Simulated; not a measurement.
```yaml
crystal:
  lattice:
    - [4.5163193468, 0.0, 0.0]
    - [0.0, 4.5163193468, 0.0]
    - [0.0, 0.0, 4.5163193468]
  atoms:
    - { symbol: Nd, position: [0.0, 0.0, 0.0], spin: 3.0 }
    - { symbol: Cd, position: [0.0, 0.5, 0.5] }
    - { symbol: Cd, position: [0.5, 0.5, 0.0] }
    - { symbol: Cd, position: [0.5, 0.0, 0.5] }
basis:
  ecutwfc: 420
  ecutrho_ratio: 4
kpoints:
  mp_grid: { grid: [3, 3, 3] }
hamiltonian:
  xc: pbe
  hubbard: { sites: [{ species: Nd, l: f, u_eff: 6.0 }] }
scf:
  occupations: { method: gaussian, width: 0.05 }
output:
  forces: true
  stress: true
  eigenvalues: true
  populations: true
  hubbard: { sites: [{ species: Nd, l: f }] }
magnetization:
  spin_polarized: true
```

What does this input ask for?

It asks for a single-point calculation of NdCd3 with PBE+U (U_eff = 6 eV on Nd 4f) (scalar-relativistic), a cutoff of 420 eV (density cutoff 4 times that), a Γ-centred 3×3×3 mesh and Gaussian smearing of 0.05 eV, with collinear spin, starting moments 3.00, 0.00, 0.00, 0.00 μB on the atoms in order. Forces, stress and eigenvalues are wanted, and also Löwdin populations, the open shells' occupation matrices.

How large is the problem?

74 valence electrons, 1791 plane waves at Γ, 24 symmetry operations and 4 irreducible k-points; it took 14 SCF iterations in all.

Launched as:
```sh
dft run input.yaml --threads 2 --pin off --max-ram 2662MiB --backend cpu --events-out ev --progress --plain --runs-dir out
```

About how long does the run take on 2 threads of Intel(R) Xeon(R) Platinum 8488C (Sapphire Rapids), on a shared host, and how much memory does it need?

About 4.3 s, with a peak of 0.46 GiB.

This is a trial structure made by placing the elements on a prototype's sites, so it needn't be the stable form.
